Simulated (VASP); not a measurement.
# MgO: GW band gap, scheme by scheme

MgO, Fm-3m (no. 225), 2 atoms in the cell. PBE, GW; PAW potentials Mg_GW, O_GW (PBE set).

| GW scheme | Iterations | Frequency points | Quasiparticle gap on the mesh (eV) | Gap of the starting point on the mesh (eV) | Quasiparticle gap at the zone centre (eV) | Starting gap at the zone centre (eV) | Correction of the gap between the band edges on the mesh (eV) | Time (s) |
|---|---|---|---|---|---|---|---|---|
| evGW0 low-scaling | 4 | 12 | 7.97 | 4.84 | 7.97 | 4.84 | 3.13 | 269 |
| evGW0 | 4 | 96 | 7.98 | 4.84 | 7.98 | 4.84 | 3.14 | 39 |
| QSGW0 | 4 | 96 | 8.34 | 4.84 | 8.34 | 4.84 | 3.50 | 80 |
| COHSEX | 6 | 1 | 10.41 | 4.84 | 10.41 | 4.84 | 5.57 | 77 |

Limits: the gaps are those between levels on the mesh, so a band edge that lies off it isn't seen; rows 3, 4: the gap still moves in the last iteration; row 4: static COHSEX leaves out the dynamics of the screening and gives gaps that are too wide.

## Input of the first row

INCAR.step1:
```
SYSTEM = MgO
ALGO = Normal
EDIFF = 1E-8
ENCUT = 500
GGA = PE
ISMEAR = 0
KPAR = 4
LASPH = .True.
LCHARG = .False.
LREAL = .False.
LWAVE = .True.
NELM = 150
PREC = Accurate
SIGMA = 0.05
```

INCAR.step2, as INCAR.step1 but for:
```
- ALGO = Normal
- NELM = 150
+ ALGO = Exact
+ ISTART = 1
+ LOPTICS = .True.
+ NBANDS = 120
+ NELM = 1
```

INCAR.step3:
```
SYSTEM = MgO
ALGO = EVGW0R
ENCUT = 500
ENCUTGW = 200
GGA = PE
ISMEAR = 0
ISTART = 1
LASPH = .True.
LCHARG = .False.
LFOCKSTD = .True.
LREAL = .False.
LWAVE = .False.
MAXMEM = 1800
NBANDS = 120
NBANDSGW = 14
NELMGW = 4
NOMEGA = 12
PREC = Accurate
PRECFOCK = Fast
SIGMA = 0.05
```

KPOINTS:
```
k-points
0
Gamma
  4 4 4
```

POSCAR:
```
MgO
1.0
    0.0000000000      2.0970013927      2.0970013927
    2.0970013927      0.0000000000      2.0970013927
    2.0970013927      2.0970013927      0.0000000000
Mg O
1 1
Direct
    0.0000000000      0.0000000000      0.0000000000
    0.5000000000      0.5000000000      0.5000000000
```

Commands (each step's output is kept before the next begins):
```
cat potpaw_PBE.64/Mg_GW/POTCAR potpaw_PBE.64/O_GW/POTCAR > POTCAR
cp INCAR.step1 INCAR
mpirun -np 4 vasp_std > vasp.out
cp INCAR.step2 INCAR
mpirun -np 4 vasp_std > vasp.out
cp INCAR.step3 INCAR
mpirun -np 4 vasp_std > vasp.out
```

Changes of the last row against the first:
```
(step 3)
- ALGO = EVGW0R
- NOMEGA = 12
- NELMGW = 4
- MAXMEM = 1800
- LFOCKSTD = True
+ ALGO = QPGW
+ NOMEGA = 1
+ NELMGW = 6
+ LOPTICS = True
+ LPEAD = True
+ KPAR = 4
```

VASP 6.6.1 took 269 s on 4 cores (Intel Xeon 6975P-C (Granite Rapids)), a shared host.
